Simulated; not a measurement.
F started in the widest void in rutile TiO2, 73 atoms, charge +1

All numbers come from an electronic-structure code (PAW, plane waves, no spin–orbit coupling) at the single k point (¼, ¼, ¼) without its symmetry partners. The atoms were relaxed with PBEsol in a fixed cell; other functionals are single points on those atoms unless said otherwise. The valence top and gap of the host come from its small cell on a dense mesh, with the band extrema sought between the mesh points, lined up by the mean potential, PBEsol gap 1.87 eV, HSE06 gap 3.40 eV. The charge correction uses an assumed dielectric constant of 100.

Relaxed structure:

```xyz
73
Lattice="9.1828 0.0000 0.0000 0.0000 9.1828 0.0000 0.0000 0.0000 8.8166" Properties=species:S:1:pos:R:3 pbc="T T T"
Ti    0.0262    0.0153    8.7874
Ti    9.1642    0.0258    2.9319
Ti    9.1240    0.0095    5.8384
Ti    9.0938    4.6947    8.7608
Ti    0.0302    4.5981    2.9063
Ti    0.0527    4.6158    5.8293
Ti    4.4987    0.0381    8.8026
Ti    4.7686    9.1156    3.0222
Ti    4.5871    0.0776    5.9116
Ti    4.7130    4.7486    8.7855
Ti    4.5865    4.6099    2.8941
Ti    4.5562    4.6189    5.8689
Ti    2.1491    2.3301    1.4703
Ti    2.3937    2.3052    4.3350
Ti    2.1649    2.2991    7.1984
Ti    2.2884    6.8864    1.4676
Ti    2.3383    6.9477    4.3916
Ti    2.2740    6.9123    7.3269
Ti    6.8963    2.2854    1.3989
Ti    6.9014    2.3943    4.3707
Ti    6.8895    2.3191    7.3073
Ti    6.9367    6.9876    1.4601
Ti    6.8858    6.7893    4.3780
Ti    6.8843    6.9823    7.2905
O     1.4337    1.4490    8.7759
O     1.3266    1.5027    2.9448
O     1.3888    1.4342    5.8071
O     1.3887    6.0195    8.7851
O     1.3850    6.0220    2.9013
O     1.3963    6.0110    5.8478
O     6.1016    1.3785    8.7340
O     6.0047    1.3990    2.9101
O     5.9877    1.4367    5.8452
O     6.0043    6.0603    8.7889
O     5.9792    6.0403    2.8878
O     6.0037    6.0063    5.8655
O     3.9881    1.6417    1.0311
O     3.1757    3.2270    2.8926
O     3.1722    3.2215    5.8506
O     3.2022    7.7864    8.7611
O     3.2498    7.7298    2.9300
O     3.1799    7.8345    5.8507
O     7.7735    3.2537    8.7928
O     7.7862    3.2292    2.8930
O     7.7876    3.2396    5.8245
O     7.7957    7.8402    8.7769
O     7.7702    7.8275    2.9276
O     7.7709    7.8172    5.8385
O     0.8896    3.7329    1.4167
O     0.9081    3.7502    4.3730
O     0.8548    3.7113    7.3127
O     0.9120    8.3300    1.4447
O     0.9064    8.3299    4.3626
O     0.9000    8.3232    7.3114
O     5.4816    3.7361    1.4114
O     5.4845    3.7202    4.3569
O     5.4630    3.7127    7.3358
O     5.5145    8.3666    1.4188
O     5.4919    8.2706    4.4579
O     5.4649    8.3367    7.3500
O     3.3416    0.5342    1.6732
O     3.7192    0.9246    4.3697
O     3.6641    0.9597    7.3060
O     3.6929    5.5103    1.4260
O     3.6924    5.4987    4.3833
O     3.7191    5.5457    7.2896
O     8.3087    0.9419    1.4299
O     8.2734    0.9178    4.3823
O     8.3323    0.9548    7.3003
O     8.2782    5.5488    1.4413
O     8.2793    5.5170    4.3645
O     8.2734    5.5502    7.3085
F     3.0550    3.4539    8.6797
```

Chemical potentials μ are those of reference phases of the elements at zero temperature by the same functional (the usual solids, diamond for C, grey Sn, and the molecules H2, N2, O2, F2, Cl2, Br2 and S8).

| functional | E(defect) − E(host) − Σ nμ + q·E_VBM (eV) | monopole (eV) | alignment (eV) | formation energy at E_F = VBM (eV) | moment (μB) | wall time, shared host |
| --- | --- | --- | --- | --- | --- | --- |
| PBEsol | -0.91 | 0.02 | 0.05 | -0.84 | 0 (no spin) | 24 s on NVIDIA GB300 (relaxation) |
| HSE06 | -1.51 | 0.02 | 0.05 | -1.44 | 0 (no spin) | 24 s on NVIDIA GB300 |

HSE06 one-electron levels near the gap (the ten most localised at most), from the host's valence top, not corrected for the charge's images:

```csv
level (eV),spin,filling,atoms sharing it,element of the atom with most weight
-0.16,both,2.00,47.8,spread
3.65,both,0.00,23.9,spread
```

All elements are taken at their own reference at once; growth conditions shift these energies, within the limits that competing phases set.

One k point and a cell of this size can leave errors of several tenths of an eV in such numbers.
